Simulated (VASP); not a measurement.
A run of VASP 6.6.1:

File INCAR:

```
SYSTEM = GaAs
PREC = Accurate
ENCUT = 520
EDIFF = 1E-7
ISMEAR = 0
SIGMA = 0.05
LREAL = .False.
LASPH = .True.
NELM = 120
ALGO = Normal
ISIF = 2
LWAVE = .False.
LCHARG = .False.
LDIPOL = .True.
IDIPOL = 3
DIPOL = 0.5 0.5 0.500
GGA = CA
IBRION = 2
NSW = 90
EDIFFG = -0.02
KPAR = 4
```

File KPOINTS:

```
regular mesh
0
Gamma
  8 6 1
  0 0 0
```

POSCAR

```
GaAs
1.0
    3.9672366900      0.0000000000      0.0000000000
    0.0000000000      5.6105200000      0.0000000000
    0.0000000000      0.0000000000     30.2956940500
Ga As
6 6
Direct
    0.0000000000      0.0000000000      0.3363124900
    0.5000000000      0.5000000000      0.4017861900
    0.0000000000      1.0000000000      0.4672631500
    0.5000000000      0.5000000000      0.5327368500
    0.0000000000      1.0000000000      0.5982138100
    0.5000000000      0.5000000000      0.6636875100
    0.5000000000      0.2500000000      0.3363124900
    0.0000000000      0.7500000000      0.4017861900
    0.5000000000      0.2500000000      0.4672631500
    0.0000000000      0.7500000000      0.5327368500
    0.5000000000      0.2500000000      0.5982138100
    0.0000000000      0.7500000000      0.6636875100
```

Potentials or basis: VASP PAW LDA potentials, release 64 (Ga_d, As).

The run is started by

```sh
$ cat potpaw_LDA.64/Ga_d/POTCAR potpaw_LDA.64/As/POTCAR > POTCAR
$ mpirun -np 4 vasp_std > vasp.out
```

Hardware: 4 MPI ranks on Intel(R) Xeon(R) Platinum 8375C CPU @ 2.90GHz (Ice Lake), with other jobs on the host.

Q: How long does it take, and how much memory?

A: Run time: 2.3 h on 4 MPI ranks on Intel(R) Xeon(R) Platinum 8375C CPU @ 2.90GHz (Ice Lake), on a shared host, peak memory 0.97 GiB a rank. Counts: scf iterations 242, k points 20, ion steps 18.
